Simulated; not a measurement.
Computed with DFT PBE, scalar-relativistic, plane waves, PAW. All cells share a 420 eV cutoff and Γ-centred k meshes spaced at most about 0.3 Å⁻¹ (about 0.25 or finer for metals, 2π included). No spin polarisation.

Temperature and zero-point effects are left out.

Two forms of B₄PdRu₂ were relaxed alike.

1.

```xyz
7
Lattice="2.8941 0.0000 0.0000 -1.4470 2.5064 0.0000 0.0000 0.0000 9.6098" Properties=species:S:1:pos:R:3 pbc="T T T"
B     0.0000    1.6709    5.2117
B     1.4470    0.8355    5.8679
B     1.4470    0.8355    1.4721
B     0.0000    1.6709    2.2403
Ru    1.4470    0.8355    3.6839
Ru    0.0000    1.6709    0.1451
Pd    0.0000    0.0000    7.3544
```

2.

```xyz
7
Lattice="-2.4750 2.4750 2.7663 2.4750 -2.4750 2.7663 2.4750 2.4750 -2.7663" Properties=species:S:1:pos:R:3 pbc="T T T"
B     1.6006    1.6006    0.0000
B     0.8745   -0.8745    2.7663
B     0.8745    0.8745    2.7663
B    -0.8745    0.8745    2.7663
Ru    0.0000    2.4750    1.3831
Ru    2.4750    0.0000    1.3831
Pd    0.0000    0.0000    0.0000
```

Question: Which would you expect to be lower, and how large is the difference?

Answer: Cell 1 is lower, by 65 meV/atom. Cell 1 has space group P3m1 (No. 156), 10.0 Å³/atom and no gap on its mesh; cell 2 has space group I4/mmm (No. 139), 9.7 Å³/atom and no gap. Counting B atoms around Pd and Ru (those within 1.25 times the shortest such distance or 1.15 times the sum of covalent radii; a plus sign parts nearer from farther groups; a slash parts the counts of unlike sites), cell 1 has Ru 4/8, Pd 3+3 and cell 2 has Ru 8, Pd 4. Cell 1 holds B–B nets (shortest 1.80 Å); cell 2 holds B–B units of three or more atoms (shortest 1.75 Å). In cell 1, B on its first site has 3 B at 1.80 Å, 3 Ru at 2.26 Å and 3 Pd at 2.72 Å; Ru on its first site has 8 B at 2.18–2.26 Å; Pd is surrounded by 3 B at 2.24 Å, 3 B at 2.72 Å, 6 Pd at 2.89 Å and 3 Ru at 2.92 Å; 4 more sites not described. In cell 2, B has 2 B at 1.75 Å, 1 Pd at 2.26 Å and 4 Ru at 2.29 Å; Ru is surrounded by 8 B at 2.29 Å, 2 Ru at 2.77 Å and 4 Pd at 2.84 Å; Pd is surrounded by 4 B at 2.26 Å and 8 Ru at 2.84 Å. Both come from invented guesses.

Cells relaxed within their symmetry can be saddle points.
